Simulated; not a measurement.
## Choice of functional: CsBr

```xyz
2
Lattice="0.0000 3.6922 3.6922 3.6922 0.0000 3.6922 3.6922 3.6922 0.0000" Properties=species:S:1:pos:R:3 pbc="T T T"
Cs    0.0000    0.0000    0.0000
Br    3.6922    3.6922    3.6922
```

Atoms are numbered in the order listed.

Conventional cell: a = 7.384 Å, b = 7.384 Å, c = 7.384 Å, α = 90.00°, β = 90.00°, γ = 90.00°. Cs (atom 1) has 6 Br at 3.69 Å as nearest neighbours. Around Br (atom 2) lie 6 Cs at 3.69 Å.

The structure comes from a relaxation in the same program, started in the rocksalt type, and has space group Fm-3m. Whether it is a known phase or the ground state wasn't checked.

Spin–orbit coupling is left out, though it moves levels of the heavy atoms by tenths of an eV or more.

One fixed cell is solved with several functionals by all-electron LAPW, scalar-relativistically. A positive pressure means that the functional wants a larger cell.

Numerical set-up: a Γ-centred 10×10×10 k mesh, Fermi–Dirac smearing of 0.03 eV, basis error target 1 meV/atom, no spin polarisation.

Task: One of the runs gave P (GPa) = -0.79, gap over the k mesh and a high-symmetry path (eV) = 4.16, lowest level at Γ above −25 eV, from the valence-band top or, without a gap, the Fermi level (eV) = -19.42. Which setting was it?
A. LDA
B. PBEsol
C. r²SCAN
D. PBE

Result: B. The full set:
```json
{"setting": "PBE", "P (GPa)": "0.03", "gap over the k mesh and a high-symmetry path (eV)": "4.28", "lowest level at Γ above −25 eV, from the valence-band top or, without a gap, the Fermi level (eV)": "-19.42"}
{"setting": "LDA", "P (GPa)": "-1.67", "gap over the k mesh and a high-symmetry path (eV)": "3.88", "lowest level at Γ above −25 eV, from the valence-band top or, without a gap, the Fermi level (eV)": "-19.44"}
{"setting": "PBEsol", "P (GPa)": "-0.79", "gap over the k mesh and a high-symmetry path (eV)": "4.16", "lowest level at Γ above −25 eV, from the valence-band top or, without a gap, the Fermi level (eV)": "-19.42"}
{"setting": "r²SCAN", "P (GPa)": "-0.31", "gap over the k mesh and a high-symmetry path (eV)": "4.84", "lowest level at Γ above −25 eV, from the valence-band top or, without a gap, the Fermi level (eV)": "-19.92"}
```

Cost: 4 timed runs behind this (inputs of 2 atoms) took 12 to 15 s of wall time each, on one thread (processor not recorded). Launch command of the longest: `dft run input.yaml --threads 1 --pin off --max-ram 2048MiB --backend cpu --events-out ev --progress --plain --runs-dir out`. The program was a development build.
